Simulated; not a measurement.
All numbers below come from DFT PBE, scalar-relativistic, plane waves, PAW. All cells share a 420 eV cutoff and Γ-centred k meshes spaced at most about 0.3 Å⁻¹ (about 0.25 or finer for metals, 2π included). No spin polarisation in the final relaxations.

Each of these unrelaxed guesses is relaxed in cell and atoms within its symmetry. A guess keeps its type if space group and coordination stay and the shape of the cell changes little (axis ratios within about 15 %, angles within 6°); the volume may change.

1. LiAgC

```
CELL_PARAMETERS angstrom
1.79960 -1.84987 0.00000
1.79960 1.84987 0.00000
0.00000 0.00000 6.99940
ATOMIC_POSITIONS crystal
Li 0.50000 0.50000 0.50000
Ag 0.50000 0.50000 0.00000
C 0.00000 0.00000 0.00000
```

2. CdBi3O

```
CELL_PARAMETERS angstrom
4.52729 0.00000 0.00000
0.00000 4.52729 0.00000
0.00000 0.00000 7.42193
ATOMIC_POSITIONS crystal
Cd 0.00000 0.00000 0.50000
Bi 0.00000 0.00000 0.78367
Bi 0.00000 0.00000 0.21633
Bi 0.50000 0.50000 0.00000
O 0.00000 0.00000 0.00000
```

3. CaBe2O3

```
CELL_PARAMETERS angstrom
5.14944 0.00000 0.00000
-2.57472 4.45955 0.00000
0.00000 0.00000 2.84483
ATOMIC_POSITIONS crystal
Ca 0.00000 0.00000 0.00000
Be 0.33333 0.66667 0.00000
Be 0.66667 0.33333 0.00000
O 0.50000 0.00000 0.50000
O 0.50000 0.50000 0.50000
O 0.00000 0.50000 0.50000
```

4. Sc3AlN4

```
CELL_PARAMETERS angstrom
3.40966 -4.82199 0.00000
3.40966 4.82199 0.00000
0.00000 0.00000 3.40966
ATOMIC_POSITIONS crystal
Sc 0.00000 0.50000 0.50000
Sc 0.50000 0.00000 0.50000
Sc 0.50000 0.50000 0.00000
Al 0.00000 0.00000 0.00000
N 0.75000 0.25000 0.00000
N 0.75000 0.75000 0.50000
N 0.25000 0.25000 0.50000
N 0.25000 0.75000 0.00000
```

Question: Which keep their type?

Answer: Guesses 3 and 4 keep their type.

```
guess  kept  start group  end group  V start (Å³/atom)  V end  b/a and c/a, end over start  nearest neighbours start  nearest neighbours end
    1    no         Cmmm     P4/mmm               15.5   16.2                            -           Ag 4, C 4, Li 4         Ag 6, C 4, Li 2
    2    no       P4/mmm     P4/mmm               30.4   28.1                   1.00, 2.16        Bi 1/12, Cd 2, O 2       Bi 2/4, Cd 2, O 4
    3   yes       P6/mmm     P6/mmm               10.9    8.5                   1.00, 0.92          Be 6, Ca 20, O 4        Be 6, Ca 20, O 4
    4   yes         Cmmm       Cmmm               14.0   10.8                   1.01, 1.00           Al 6, N 6, Sc 6         Al 6, N 6, Sc 6
```

Neighbours count within 15 % of an atom's shortest distance; end groups are read at 0.02 Å (0.05 Å in metals).

Spin–orbit coupling, which can matter for Bi, is left out. Cells relaxed within their symmetry can be saddle points.

In counts of neighbours, a slash parts the counts of unlike sites.

Run times: 4 of the runs behind this (PBE cell relaxation; inputs of 3 to 8 atoms) needed 39 s to 3.4 min of wall time each, on one thread of Arm Neoverse V1 or Intel Xeon at 2.7 GHz. Launch command: `dft run input.yaml --threads 1 --pin off --max-ram 2560MiB --backend cpu --events-out ev --progress --plain --runs-dir out`. The hosts were shared with other jobs. The program was a development build.
